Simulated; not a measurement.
A set of 12 reactions (ligand exchange), with CCSD(T)/CBS values in kJ/mol:

```
                                                                        reaction      ΔE
                                     `S=C[SiH2]Br` + `BO` → `BO[SiH2]Br` + `C=S`   -87.1
                                      `C[N](C)[MgH]` + H₂S → `[MgH][SH]` + `CNC`   -86.9
                          `C[O][In]([NH2])[F]` + HCl → `C[O][In]([F])[Cl]` + NH₃   -93.7
                               `F[Si](S)(Cl)Cl` + CH₃OH → `CO[Si](F)(S)Cl` + HCl   -22.1
                               `C[CH]([AlH2])CN` + CH₃OH → `C[O][AlH2]` + `CCCN`  -161.5
                                  `CO[Si](F)(F)S` + H₂S → `F[Si](F)(S)S` + CH₃OH    57.0
                 `[CH3][W](=[O])([F])=[S]` + H–F → `[O]=[W]([F])([F])=[S]` + CH₄  -111.8
`C=C(Cl)O[SiH3]` + `[OH][Al]([OH])[Br]` → `[OH][Al]([Br])[O][SiH3]` + `C=C(O)Cl`   -19.6
                                    `O=C[SiH](O)CF` + HI → `O[SiH](I)CF` + `C=O`  -108.7
                     `[InH2][C]1=NC1` + `N=C(O)O` → `N=C(O)[O][InH2]` + `C1=NC1`   -50.4
                   `F[SiH2][AlH][GeH3]` + H₂Se → `F[SiH2][SeH]` + `[AlH2][GeH3]`   -72.4
                     `C[O][Al]1[CH2]C[O]1` + HCl → `[Cl][Al]1[CH2]C[O]1` + CH₃OH   -30.9
```

Program: an electronic-structure code. Geometries: PBE0-D4/def2-TZVP. ΔE: electronic, gas phase. CCSD(T)/CBS adds triple-zeta CCSD(T) − MP2 to the extrapolated MP2 energy (def2 sets, frozen cores). This one scheme is used for every species. Functionals use def2-TZVPP. B3LYP here is the variant with VWN-RPA as its local correlation; programs differ in this. def2 core potentials past Kr. For Br, Ge, I, In, Mg, Se, W outer-core shells are correlated without core-valence functions, which leaves a few kJ/mol of doubt a bond. Scalar relativity is left out up to krypton. One conformer a species, not always the lowest.

Problem. Give the mean, mean absolute and largest difference (level minus CCSD(T)/CBS, kJ/mol) for: r2SCAN-D4, B3LYP-D4, ωB97X-V, ωB97M-V, B2PLYP, r2SCAN, PBE0, MP2/def2-TZVPP, CCSD(T)/def2-TZVPP, HF/def2-QZVPP, SCS-MP2/def2-QZVPP, HF/CBS(def2), MP2/CBS(def2), CCSD/CBS(def2). (An estimate is asked.)

Solution. The calculation gave: 
```
             level  mean  mean absolute  largest
         r2SCAN-D4  -2.6            5.6    -26.9
          B3LYP-D4  -1.0            4.4    -20.5
           ωB97X-V  -1.6            4.2    -20.6
           ωB97M-V  -1.1            3.7    -15.2
            B2PLYP  -2.2            4.6    -21.0
            r2SCAN  -2.9            6.0    -28.0
              PBE0  -0.3            7.7    -13.9
    MP2/def2-TZVPP  -0.2            2.9      9.2
CCSD(T)/def2-TZVPP   1.4            3.2      7.5
     HF/def2-QZVPP  -9.9           13.5    -25.7
SCS-MP2/def2-QZVPP  -1.7            3.2     -6.8
      HF/CBS(def2)  -9.9           13.5    -25.9
     MP2/CBS(def2)  -1.6            3.5    -13.0
    CCSD/CBS(def2)  -0.8            1.7     -4.1
```

The largest T1 diagnostic in the set is 0.023, for `[CH3][W](=[O])([F])=[S]` (customary mark 0.02).

CCSD(T)/CBS is a level of theory with its own doubt, and the functionals carry their triple-zeta basis error, so these figures describe this set and don't rank the functionals.

Wall times of runs on species here (2 to 15 atoms): PBE0-D4/def2-TZVPP single point (42 runs), 0.15 to 7.6 s each on 2 to 4 threads, plus one NVIDIA H100 GPU for one of the runs; r2SCAN-D4/def2-TZVPP single point (42 runs), 0.45 to 14 s each on 2 to 4 threads, plus one NVIDIA H100 GPU for one of the runs; wB97X-V/def2-TZVPP single point (42 runs), 0.4 to 17 s each on 2 to 4 threads, plus one NVIDIA H100 GPU for one of the runs; CCSD(T)/def2-QZVPP single point (13 runs), 0.75 to 87 s each on 2 threads, plus one NVIDIA H100 GPU for one of the runs; PBE0-D4/def2-TZVP relaxation (42 runs), 0.6 s to 1.9 min each on 2 to 4 threads, plus one NVIDIA H100 GPU for 3 of the runs; PBE0-D4/def2-TZVP vibrational analysis (31 runs), 1.2 s to 4.9 min each on 2 to 4 threads, plus one NVIDIA H100 GPU for 2 of the runs. They ran on various AMD EPYC, Arm Neoverse and Intel Xeon processors (where recorded). Some hosts and some GPUs were shared, so the times are rough. The program was a development build.
